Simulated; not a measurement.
The guess for Nb₂O₅ was made by a generator: 5-connected net, bridging atoms on its edges (P6/mmm, No. 191). Lengths were set from tabulated atomic sizes, so they are only a guess.

```cif
data_structure
_symmetry_space_group_name_H-M 'P 1'
_symmetry_Int_Tables_number 1
_cell_length_a 7.3584
_cell_length_b 7.3584
_cell_length_c 4.4282
_cell_angle_alpha 90.000
_cell_angle_beta 90.000
_cell_angle_gamma 120.000
_cell_volume 207.64
loop_
_atom_site_label
_atom_site_type_symbol
_atom_site_fract_x
_atom_site_fract_y
_atom_site_fract_z
_atom_site_occupancy
Nb1 Nb 0.33333 0.66667 0.50000 1
Nb2 Nb 0.66667 0.33333 0.50000 1
O1 O 0.33333 0.66667 0.00000 1
O2 O 0.00000 0.50000 0.50000 1
O3 O 0.50000 0.50000 0.50000 1
O4 O 0.50000 0.00000 0.50000 1
O5 O 0.66667 0.33333 0.00000 1
```

Theory: DFT PBE, scalar-relativistic, plane waves, PAW. Cutoff 420 eV, Gaussian smearing, Γ-centred meshes. Cell and atoms relax first on a coarse mesh and then on a converged one. In between, the cell is made exact in the group found at 0.06 Å. The steps can't lower the symmetry of their start. No spin polarisation.

A guess keeps its type if space group and coordination stay and the shape of the cell changes little (axis ratios within about 15 %, angles within 6°); the volume may change.

Question: Will the relaxed cell still be of the starting type?

Answer: It keeps its type. The symmetry stays P6/mmm (No. 191). The volume per atom shrinks by 28.9 %, from 29.7 to 21.1 Å³. The shortest distance goes from 2.12 Å (Nb–O) to 1.91 Å (Nb–O). The ratio c/a of the conventional cell changes by a factor of 0.98. Counting neighbours within 15 % of an atom's shortest distance, the start has Nb 5, O 2 and the end Nb 5, O 2.

Formation energies are uncorrected and refer to the elements' standard structures at the same level (O₂ as a molecule).

Question: At what energy does it end?

Answer: −2.591 eV/atom. It lies below the elements, which doesn't yet make it stable against other compounds or structures.

The last run used a 6×6×8 mesh (in the run's order of axes) for its 7-atom cell and Gaussian smearing of 0.02 eV. A later test with randomly moved atoms led to a structure 13 meV/atom lower, so this end is a saddle point or a shallow minimum.

Wall times with 7 atoms in the input, where recorded: PBE single point, 3.7 s; PBE cell relaxation (2 runs), 31 to 36 s each. They ran on one thread of Arm Neoverse V1. Launch command: `dft run input.yaml --threads 1 --pin off --max-ram 2560MiB --backend cpu --events-out ev --progress --plain --runs-dir out`. This isn't a like-for-like benchmark. The hosts were shared, and the program was a development build.
